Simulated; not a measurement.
# ThAs2 (fluorite structure)

Computed with an electronic-structure code (plane waves, PAW, 420 eV cutoff): LDA, scalar-relativistic, no spin polarisation, Γ-centred 8×8×8 mesh, 0.05 eV Gaussian smearing; PAW files: the program's generated set soft_2.

```yaml
crystal:
  lattice:
    - [0.00000, 3.40001, 3.40001]
    - [3.40001, 0.00000, 3.40001]
    - [3.40001, 3.40001, 0.00000]
  atoms:
    - { symbol: Th, position: [0.00000, 0.00000, 0.00000] }
    - { symbol: As, position: [0.25000, 0.25000, 0.25000] }
    - { symbol: As, position: [0.75000, 0.75000, 0.75000] }
```

The start was a prototype's sites filled with these elements. The Crystallography Open Database lists the compound in space group P4/nmm, so this is a trial structure.

**Question.** Which orbitals carry the states at the Fermi level, and how many states are there?

**Answer.** Within 0.1 eV of it: As 4p 63 %, Th 6d 20 %, Th 5f 13 % (shares among the projected shells). The density of states at the Fermi level is about 3.7 states/eV per cell, averaged over 0.3 eV.

Density of states (tetrahedra, averaged over 0.5 eV; states/eV per cell of 3 atoms; energy in eV from the Fermi level):

| E (eV) | DOS |
| --- | --- |
| -4.60 | 0.2 |
| -4.10 | 0.7 |
| -3.60 | 2.1 |
| -3.10 | 4.1 |
| -2.60 | 2.6 |
| -2.10 | 2.1 |
| -1.60 | 1.5 |
| -1.10 | 2.5 |
| -0.60 | 2.2 |
| -0.10 | 3.2 |
| 0.40 | 2.8 |
| 0.90 | 0.0 |
| 1.40 | 0.1 |
| 1.90 | 4.0 |
| 2.40 | 10.4 |
| 2.90 | 9.7 |
| 3.40 | 4.5 |
| 3.90 | 5.6 |
| 4.40 | 1.6 |
| 4.90 | 2.3 |
| 5.40 | 1.8 |
| 5.90 | 2.0 |

A formal count (Th⁴⁺, As³⁻) falls 2 electrons a formula unit short of closing the anions' shells, so the anion bands keep holes, which fits the metal found.

Scalar-relativistic only: spin–orbit splittings of the heavy atoms' levels are missing.

The LDA single point behind this (3 atoms in its input) took 9.1 s of wall time on 4 threads of Arm Neoverse N1, with a peak memory of 0.49 GiB. The command was `dft run input.yaml --threads 4 --pin off --max-ram 4096MiB --backend cpu --events-out ev --progress --plain --runs-dir out`. The host was shared, and the program was a development build.
